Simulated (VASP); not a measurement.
A run of VASP 6.6.1 is set up as follows.

Contents of POSCAR:

```
MoSe2
1.0
    0.0000000000      3.0940518032      3.0940518032
    3.0940518032      0.0000000000      3.0940518032
    3.0940518032      3.0940518032      0.0000000000
Mo Se
1 2
Direct
    0.0000000000      0.0000000000      0.0000000000
    0.2500000000      0.2500000000      0.2500000000
    0.7500000000      0.7500000000      0.7500000000
```

Contents of INCAR.step1:

```
SYSTEM = MoSe2
ALGO = Normal
EDIFF = 1E-5
ENCUT = 520
GGA = PE
ISIF = 2
ISMEAR = -1
LASPH = .TRUE.
LCHARG = .FALSE.
LREAL = .FALSE.
LWAVE = .TRUE.
NBANDS = 20
NELM = 100
PREC = Accurate
SIGMA = 0.02
```

INCAR.step2

```
SYSTEM = MoSe2
ALGO = Normal
EDIFF = 1E-6
ENCUT = 520
GGA = PE
HFSCREEN = 0.2079
ISIF = 2
ISMEAR = -1
ISTART = 1
LASPH = .TRUE.
LCHARG = .FALSE.
LHFCALC = .TRUE.
LREAL = .FALSE.
LWAVE = .FALSE.
NBANDS = 20
NELM = 100
PREC = Accurate
PRECFOCK = Normal
SIGMA = 0.02
```

Contents of KPOINTS:

```
k-points
0
G
  4 4 4
  0 0 0
```

Potentials or basis: VASP PAW PBE potentials, release 64 (Mo_sv, Se).

Command:

```console
$ cat potpaw_PBE.64/Mo_sv/POTCAR potpaw_PBE.64/Se/POTCAR > POTCAR
$ cp INCAR.step1 INCAR
$ mpirun -np 1 vasp_std > vasp.out
$ cp INCAR.step2 INCAR
$ mpirun -np 1 vasp_std > vasp.out
```

(1) What does it give for the band gap on the k mesh?

(2) What does it give for the pressure?

Answers

(1) none (metal or under the smearing width).

(2) -3.9 GPa.

Caveat: the k mesh is coarse (spacing up to 0.44 Å⁻¹), so the values aren't converged, least of all with exact exchange; the PAW data sets were made with another functional, which shifts forces and pressure a little.

Time and hardware: the HSE06 single point behind this (3 atoms in its input) needed 16 min of wall time on one MPI rank of Intel Xeon Platinum 8488C (Sapphire Rapids). The host was shared, so the time is rough.
